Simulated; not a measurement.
# As, bcc: geometry optimisation

Computed with an electronic-structure code, DFT, revPBE, plane waves (420 eV) with PAW, scalar-relativistic. (PAW data from PBE, frozen cores regenerated.)

k-point mesh 13×13×13, Fermi-Dirac smearing 0.1 eV, no spin polarisation. Cell and atoms relax.

Starting structure:

```xyz
1
Lattice="-1.6601 1.6601 1.6601 1.6601 -1.6601 1.6601 1.6601 1.6601 -1.6601" Properties=species:S:1:pos:R:3 pbc="T T T"
As    0.0000    0.0000    0.0000
```

Q: What cell does the relaxation end in?

A: Im-3m with a = 3.380 Å; 19.31 Å³ per atom against 18.30 at the start (5.5 %).

Q: How much energy does the relaxation gain?

A: 13.9 meV per atom.

The revPBE relaxation behind this took 2.7 s (wall time) on 2 threads (processor not recorded). The program was a development build.
